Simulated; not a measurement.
## Band topology of TlBiTe2 with spin–orbit coupling — the program, plane waves and PAW

Space group R-3m (No. 166), 4 atoms in the cell of the first input below: a = 8.183 Å, b = 8.183 Å, c = 8.183 Å, α = 32.00°, β = 32.00°, γ = 32.00°.

The volume is a measured one, the structure type a prototype's, with its volume kept and shape and atoms relaxed (pressure 2.0 GPa with this functional, without spin–orbit coupling). Functional: PBE.

Input:

```yaml
crystal:
  lattice:
    - [2.2558185174, 1.3023974283, 7.7573004458]
    - [-2.2558185174, 1.3023974283, 7.7573004458]
    - [0.0, -2.6047948565, 7.7573004458]
  atoms:
    - { symbol: Tl, position: [0.5, 0.5, 0.5] }
    - { symbol: Bi, position: [0.0, 0.0, 0.0] }
    - { symbol: Te, position: [0.2571992579, 0.2571992579, 0.2571992579] }
    - { symbol: Te, position: [0.7428007421, 0.7428007421, 0.7428007421] }
basis:
  ecutwfc: 420
  ecutrho_ratio: 4
kpoints:
  mp_grid: { grid: [6, 6, 6] }
hamiltonian:
  xc: pbe
scf:
  occupations: { method: gaussian, width: 0.05 }
output:
  forces: true
  stress: true
  eigenvalues: true
  populations: true
  topological_invariants: true
magnetization:
  noncollinear: true
  spin_orbit: true
```

```bash
dft run input.yaml --threads 8 --pin off --max-ram 15360MiB --backend cpu --events-out ev --progress --plain --runs-dir out
```

Time: 2.9 min on 8 threads of Arm Neoverse V2, with other jobs on the host, peak memory 2.9 GiB.

Without spin–orbit coupling the gap on a 10×10×10 mesh is 0.31 eV. With it, in a separate run (self-consistent on 8×8×8, bands on 12×12×12), the bands overlap in energy by 0.06 eV, and by 0.09 eV on its self-consistent mesh (an overlap on a mesh is a lower bound, as the extrema may lie between its points). The indices are those of the lowest 60 bands, and their direct separation from the next band is open.

Odd-parity bands among them at the eight time-reversal-invariant momenta (inversion centre at 0.000 0.000 0.000):

```tsv
k	odd bands
0.0 0.0 0.0	20
0.0 0.0 0.5	30
0.0 0.5 0.0	30
0.0 0.5 0.5	18
0.5 0.0 0.0	30
0.5 0.0 0.5	18
0.5 0.5 0.0	18
0.5 0.5 0.5	30
```

Q: What are the Z2 indices by the rule of Fu and Kane?

A: Each Kramers pair counts once, so δ = (−1)^(odd bands / 2): +, −, −, −, −, −, −, −. The product of all eight gives ν0, the products over the planes k_i = 1/2 the weak indices: (1;000). The Wilson-loop planes give (1;000).

Q: The cell is scaled in volume by 0.96 and 1.05 with the atoms carried along. Do the indices change?

A: No.

| volume ratio | pressure with spin–orbit coupling (GPa) | smallest direct separation sampled (eV) | at k | separation | Z2 |
| --- | --- | --- | --- | --- | --- |
| 0.96 | 3.9 | 0.013 | 0.00 -0.50 -0.50 | open | (1;000) |
| 1.00 | 1.9 | 0.098 | 0.00 -0.50 -0.50 | open | (1;000) |
| 1.05 | 0.0 | 0.165 | 0.31 0.31 0.44 | open | (1;000) |

Caveats: atoms feel forces of up to 0.21 eV/Å at volume ratio 1.00; atoms feel forces of up to 0.39 eV/Å at volume ratio 0.96; bands overlap in energy, so the bands counted are not the filled states; semilocal functionals can invert narrow gaps falsely; the direct separation is only 0.013 eV at k = (0.00, -0.50, -0.50) and volume ratio 0.96, so the functional's gap error may put the bands on the wrong side of an inversion; the k-mesh was not tested.

The parity counts place the band inversion at Γ. Tl sits half a body diagonal from the inversion centre, so its filled shells change parity between the points with 18 and those with 30 odd bands; that difference is only a phase. Γ shares its phase with the points that have 18, yet has 20, meaning that one Kramers pair of even parity has been exchanged for an odd one. This is probably a Te p state giving way to a cation p state, mainly Bi. Strong spin–orbit coupling on Bi lowers part of its p manifold towards the Te p bands, which would also explain why the gap is lost. The result agrees with the strong topological character known for TlBiTe2, but describes a semimetal rather than a bulk insulator.

The small separation under compression lies at a zone-boundary point, not at Γ, so it doesn't signal that the Γ inversion is being undone. A crossing of opposite parities there would occur at three equivalent points and thus reverse the strong index.
